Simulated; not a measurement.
All numbers below come from DFT PBE, scalar-relativistic, plane waves, PAW. All cells share a 420 eV cutoff and Γ-centred k meshes spaced at most about 0.3 Å⁻¹ (about 0.25 or finer for metals, 2π included). No spin polarisation in the final relaxations.

These are static total energies at zero pressure. All come from trial cells, and lower structures may exist.

Question: Order these relaxed structures of Nb2InSe by energy, lowest first, with the energy over the lowest of them.
A.

```xyz
4
Lattice="3.1455 0.0000 0.0000 0.0000 3.1455 0.0000 0.0000 0.0000 7.4976" Properties=species:S:1:pos:R:3 pbc="T T T"
Nb    1.5728    1.5728    2.1500
Nb    1.5728    1.5728    5.3477
In    0.0000    0.0000    0.0000
Se    0.0000    0.0000    3.7488
```

B.

```xyz
4
Lattice="3.2221 0.0000 0.0000 -1.6111 2.7904 0.0000 0.0000 0.0000 8.4681" Properties=species:S:1:pos:R:3 pbc="T T T"
Nb    1.6111    0.9301    6.0900
Nb    1.6111    0.9301    2.3781
In    0.0000    0.0000    0.0000
Se    0.0000    1.8603    4.2340
```

Answer: B (0 meV/atom), A (148 meV/atom). Forms: B P-6m2; A P4/mmm. Counting In or Nb atoms around Se (for each partner element, those within 1.25 times its shortest distance or 1.15 times the sum of covalent radii, where it is the nearest in units of that sum or under 1.3): B has Se 6; A has Se 8.

In P-6m2, P4/mmm an odd number of electrons in the primitive cell allows no gap without spin; a larger cell or a magnetic state could open one. A magnetic state wasn't ruled out in cells without spin, among them P-6m2, P4/mmm. With atoms moved at random, P-6m2 came back. Other cells relaxed within their symmetry can be saddle points. Some candidate types were left out of the draw beforehand, so a known form may be missing.

Timing: of two of the runs behind this (PBE cell relaxation; inputs of 4 atoms), the shorter took 2.7 min of wall time and the longer 4.3 min, on one thread of Arm Neoverse N1. Launch command: `dft run input.yaml --threads 1 --pin off --max-ram 2560MiB --backend cpu --events-out ev --progress --plain --runs-dir out`. The hosts were shared, and the program was a development build.
